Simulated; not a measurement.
Computed with an electronic-structure code, DFT PBE, scalar-relativistic, plane waves, PAW. Settings: cutoff 420 eV, Γ-centred meshes spaced at most about 0.3 Å⁻¹, and about 0.25 Å⁻¹ or finer for metals (2π included), Gaussian smearing. No spin polarisation.

Energies over the elements count from the elements' standard structures at the same level, with no fitted energy shifts.

Temperature and zero-point effects are left out. Larger cells and other orderings weren't all tried, so the list isn't exhaustive. These runs have no spin–orbit coupling, which can matter for Ta.

A search for Ta4Al gave 6 distinct relaxed structures. Coordination counts all near atoms (those within 1.25 times the shortest distance at each site; a plus sign parts nearer from farther groups). Cells relaxed within their symmetry can be saddle points.

**Question.** What is the best candidate for Ta4Al?

**Answer.** The one with Ta and Al ordered on bcc sites, space group I4/mmm (No. 139), reached from: a cell proposed by chemical analogy. It has a = 3.403 Å, c = 15.291 Å, 17.7 Å³/atom, no gap on the mesh. Ta on its first site has 8 Ta at 2.86–2.91 Å, 1 Al at 3.01 Å, 1 Ta at 3.17 Å and 4 Ta at 3.40 Å; Ta on its second site has 4 Al at 2.82 Å, 5 Ta at 2.86–2.92 Å, 1 Ta at 3.17 Å and 4 Ta at 3.40 Å; around Al lie 8 Ta at 2.82 Å, 2 Ta at 3.01 Å and 4 Al at 3.40 Å. Its energy over the elements is −0.11 eV/atom. Whether it is stable depends on the other phases of the system, which aren't compared here. An observed structure of this formula, if there is one, may be missing.

```cif
data_structure
_symmetry_space_group_name_H-M 'I4/mmm'
_symmetry_Int_Tables_number 139
_cell_length_a 3.4029
_cell_length_b 3.4029
_cell_length_c 15.2909
_cell_angle_alpha 90.000
_cell_angle_beta 90.000
_cell_angle_gamma 90.000
_cell_volume 177.07
loop_
_atom_site_label
_atom_site_type_symbol
_atom_site_symmetry_multiplicity
_atom_site_Wyckoff_symbol
_atom_site_fract_x
_atom_site_fract_y
_atom_site_fract_z
_atom_site_occupancy
Ta1 Ta 4 e 0.00000 0.00000 0.19676 1
Ta2 Ta 4 e 0.50000 0.50000 0.09561 1
Al1 Al 2 a 0.00000 0.00000 0.00000 1
```

**Question.** How much higher is the Im-3m structure with 20.9 Å³/atom and coordination Ta 2+6, Al 8 (reached from: NiHg4 type (Im-3m))?

**Answer.** 1.18 eV/atom. It has no gap on its mesh.

**Question.** How much higher is the I4/m structure with 18.0 Å³/atom and coordination Ta 12, Al 12 (reached from: a cell proposed by chemical analogy)?

**Answer.** 118 meV/atom. It has no gap on its mesh.
